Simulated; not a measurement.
Computed with DFT PBE+D3(BJ), scalar-relativistic, plane waves, PAW. All cells share a 420 eV cutoff and Γ-centred k meshes spaced at most about 0.3 Å⁻¹ (2π included). No spin polarisation in the final relaxations.

Temperature and zero-point effects are left out.

Two forms of BeBrF were relaxed alike.

1.

```cif
data_structure
_symmetry_space_group_name_H-M 'P3m1'
_symmetry_Int_Tables_number 156
_cell_length_a 3.1776
_cell_length_b 3.1776
_cell_length_c 5.1934
_cell_angle_alpha 90.000
_cell_angle_beta 90.000
_cell_angle_gamma 120.000
_cell_volume 45.41
loop_
_atom_site_label
_atom_site_type_symbol
_atom_site_symmetry_multiplicity
_atom_site_Wyckoff_symbol
_atom_site_fract_x
_atom_site_fract_y
_atom_site_fract_z
_atom_site_occupancy
Be1 Be 1 a 0.00000 0.00000 0.84603 1
Br1 Br 1 c 0.66667 0.33333 0.57977 1
F1 F 1 b 0.33333 0.66667 0.00931 1
```

2.

```cif
data_structure
_symmetry_space_group_name_H-M 'Pmm2'
_symmetry_Int_Tables_number 25
_cell_length_a 3.0638
_cell_length_b 3.5220
_cell_length_c 4.6018
_cell_angle_alpha 90.000
_cell_angle_beta 90.000
_cell_angle_gamma 90.000
_cell_volume 49.66
loop_
_atom_site_label
_atom_site_type_symbol
_atom_site_symmetry_multiplicity
_atom_site_Wyckoff_symbol
_atom_site_fract_x
_atom_site_fract_y
_atom_site_fract_z
_atom_site_occupancy
Be1 Be 1 b 0.00000 0.50000 0.13865 1
Br1 Br 1 a 0.00000 0.00000 0.42783 1
F1 F 1 d 0.50000 0.50000 0.99841 1
```

Question: Which form is favoured at zero pressure, and by what margin per atom?

Answer: Cell 2 is lower, by 0.38 eV/atom. Cell 1 has space group P3m1 (No. 156), 15.1 Å³/atom and a gap of 2.65 eV on its mesh; cell 2 has space group Pmm2 (No. 25), 16.6 Å³/atom and a gap of 2.29 eV. The shortest distance is 2.02 Å (Be–F) in cell 1 and 1.66 Å (Be–F) in cell 2. In cell 1, Be is surrounded by 3 F at 2.02 Å and 3 Br at 2.30 Å; Br has 3 Be at 2.30 Å; around F lie 3 Be at 2.02 Å. In cell 2, Be is surrounded by 2 F at 1.66 Å and 2 Br at 2.21 Å; Br has 2 Be at 2.21 Å; F has 2 Be at 1.66 Å. Both come from invented guesses.

Kohn–Sham gaps at this level usually fall short of measured ones. Cells relaxed within their symmetry can be saddle points. The Pmm2 cell of BeBrF came from shaking the P3m1 one.

Run times: of two of the runs behind this (PBE+D3(BJ) cell relaxation; inputs of 3 atoms), the shorter took 11 s of wall time and the longer 14 s, on one thread of Intel Xeon 6975P-C (Granite Rapids). Launch command: `dft run input.yaml --threads 1 --pin off --max-ram 2048MiB --backend cpu --events-out ev --progress --plain --runs-dir out`. The hosts were shared, and the program was a development build.
